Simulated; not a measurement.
# CaMg2Bi2: reading a single point

```
Ca Mg Bi
1.0
     4.70818    0.00000    0.00000
    -2.35409    4.07741    0.00000
     0.00000    0.00000    7.65837
Ca Mg Bi
1 2 2
Cartesian
  0.0000 0.0000 0.0000
  -0.0002 2.7184 4.8363
  2.3543 1.3590 2.8221
  -0.0002 2.7184 1.8840
  2.3543 1.3590 5.7744
```

The numbers come from plane-wave PAW DFT: r2SCAN, no spin polarisation, 500 eV, 6×6×4 Γ-centred k points, fermi-dirac occupations (width 0.1 eV). Nothing was relaxed.

Question: Is the cell too large or too small?

Answer: The pressure is 1.2 GPa (compression positive), so with the atoms held at these fractions the cell would first expand.

Question: What do density and ELF say about some of the short contacts?

Answer: Mg–Bi at 2.88 Å: least valence density 0.17 e/Å³ and ELF 0.11 there, a closed-shell (ionic or weak) contact. Ca–Bi at 3.31 Å: least valence density 0.11 e/Å³ and ELF 0.11 there, a closed-shell (ionic or weak) contact. Mg–Mg at 3.38 Å: least valence density 0.09 e/Å³ and ELF 0.36 there. Both are smooth PAW fields, read partly inside the augmentation spheres.

Question: Which element gives electrons and which takes them?

Answer: Bader charges in e: Ca +1.43, Mg +1.54, Bi -2.25. In the mean Mg gives up most and Bi takes most.

Question: Metal or insulator? Give the gap.

Answer: The gap is 1.06 eV, indirect (the least direct gap found is 1.24 eV). A semilocal functional usually gives too small a gap.

Origin: a known structure type with other elements, at an estimated volume, so it need not be a known compound. Caveats: no spin-orbit coupling, which can shift this gap by tenths of an eV.

Timing: the run behind this (5 atoms in its input) took 38 s (wall time) on one thread (processor not recorded). The program was a development build.
